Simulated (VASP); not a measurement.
**CsI3: single point with PBE**

The system is CsI3.

```
CELL_PARAMETERS angstrom
-2.96396 2.96396 6.03170
2.96396 -2.96396 6.03170
2.96396 2.96396 -6.03170
ATOMIC_POSITIONS crystal
Cs 0.00000 0.00000 0.00000
I 0.75000 0.25000 0.50000
I 0.25000 0.75000 0.50000
I 0.50000 0.50000 0.00000
```

The cell was built by a generator and needn't be a form met in nature.

The cell isn't the ideal one: species swapped into the Sm3Cd type (I4/mmm, No. 139).

| Quantity | Value |
| --- | --- |
| Program | VASP 6.6.1 |
| Task | single point |
| Functional | PBE |
| Potentials or basis | VASP PAW PBE potentials, release 64 (Cs_sv, I) |
| Cutoff | 520 eV |
| k mesh | 4 × 4 × 4 |
| Occupations | gaussian, width 0.1 eV |
| Spin | no spin polarisation |

The pressure is -1.2 GPa and the band gap on the k mesh is none (metal or under the smearing width).

Stress tensor (GPa, compression positive):
```
-1.49  0.00  0.00
 0.00 -1.49  0.00
 0.00  0.00 -0.73
```

Levels at points of the mesh, in eV from the Fermi level:
```
           k point  band 13  band 14  band 15  band 16  band 17  band 18
(0.00, 0.00, 0.00)    -0.81     0.09     0.09     0.10     4.33     5.19
(0.50, 0.00, 0.00)    -0.83    -0.37    -0.35     0.09     6.18     6.28
(0.50, 0.50, 0.00)    -0.24     0.10     0.12     0.14     5.32     5.67
(0.50, 0.50, 0.50)    -0.38    -0.38    -0.09    -0.09     4.81     5.18
```

It took 74 s on 1 thread of Intel(R) Xeon(R) Platinum 8488C (Sapphire Rapids) (shared host), peak memory 0.43 GiB.

Caveat: the k mesh is coarse (spacing up to 0.37 Å⁻¹), so the values aren't converged. The run has no spin-orbit coupling, so splittings on Cs, I are missing.
